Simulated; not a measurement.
A crystal relaxed with r2SCAN has space group C2/m (No. 12) and a = 14.509 Å, b = 3.311 Å, c = 8.521 Å, β = 104.4°.

| atom | site | x | y | z |
| --- | --- | --- | --- | --- |
| Sc | 4i | 0.6140 | 0.0000 | 0.4963 |
| Sc | 4i | 0.5271 | 0.5000 | 0.8183 |
| Xx | 4i | 0.6944 | 0.0000 | 0.1543 |
| O | 4i | 0.6179 | 0.5000 | 0.2938 |
| O | 4i | 0.8361 | 0.0000 | 0.0484 |
| O | 4i | 0.8203 | 0.0000 | 0.3904 |
| O | 4i | 0.9731 | 0.5000 | 0.3372 |
| O | 2b | 0.0000 | 0.5000 | 0.0000 |

The r2SCAN gap is indirect, 3.74 eV (Γ–C (0.28 of the way from Γ) to Y₂), below the direct gap of 3.89 eV at Y₂. With HSE06 the valence top lies at Γ–C (0.28 of the way from Γ) and the conduction bottom at Y₂, 4.80 eV higher; the smallest vertical gap, at Y₂, is 5.00 eV. Meshes: r2SCAN 8×8×4, HSE06 4×4×2. r2SCAN's ε∞ is a tensor with principal values 4.3, 4.6, 4.6.

Task: Which element is Xx?
A. Y
B. Lu
C. La

Result: C. Xx is La: La2Sc4O9 on the sites of the B-type structure (relaxed group C2/m). Sc is surrounded by 6 O at 2.03–2.40 Å; Sc is surrounded by 6 O at 2.03–2.36 Å; La is surrounded by 7 O at 2.35–2.80 Å; O is surrounded by 3 Sc at 2.08–2.40 Å and 2 La at 2.46 Å; O is surrounded by 1 Sc at 2.03 Å and 3 La at 2.35–2.44 Å; O is surrounded by 2 Sc at 2.03 Å and 1 La at 2.36 Å; O is surrounded by 4 Sc at 2.12–2.15 Å; O is surrounded by 4 Sc at 2.36 Å and 2 La at 2.80 Å.

Note: simulated data, non-magnetic, for a generated structure that need not be the stable one.

The runs are scalar-relativistic, without spin-orbit coupling.

Where an edge lies off the special points, it is a point of the mesh or the k point where a search put PBE's edge or least direct gap, reused for the other functionals, whose own edges may lie a little apart.

The meshes of the hybrids are coarse, so their gaps aren't converged to the digits shown.

For a response run the program warns that the ground state's bands aren't all converged, so ε∞ carries an extra error.

Timing: 7 timed runs behind this (inputs of 15 atoms) took 24 s to 3.9 min of wall time each (median 1.7 min), on one NVIDIA H100 GPU, with 2 threads of AMD EPYC 7R13 (Zen 3). For example: r2SCAN single point, 24 s; PBE band structure, 46 s; PBE relaxation, 99 s; r2SCAN relaxation, 1.9 min; HSE06 single point, 2 min. The times give a sense of scale, and aren't a controlled comparison. The hosts were shared, so the times are rough. The program was a development build.
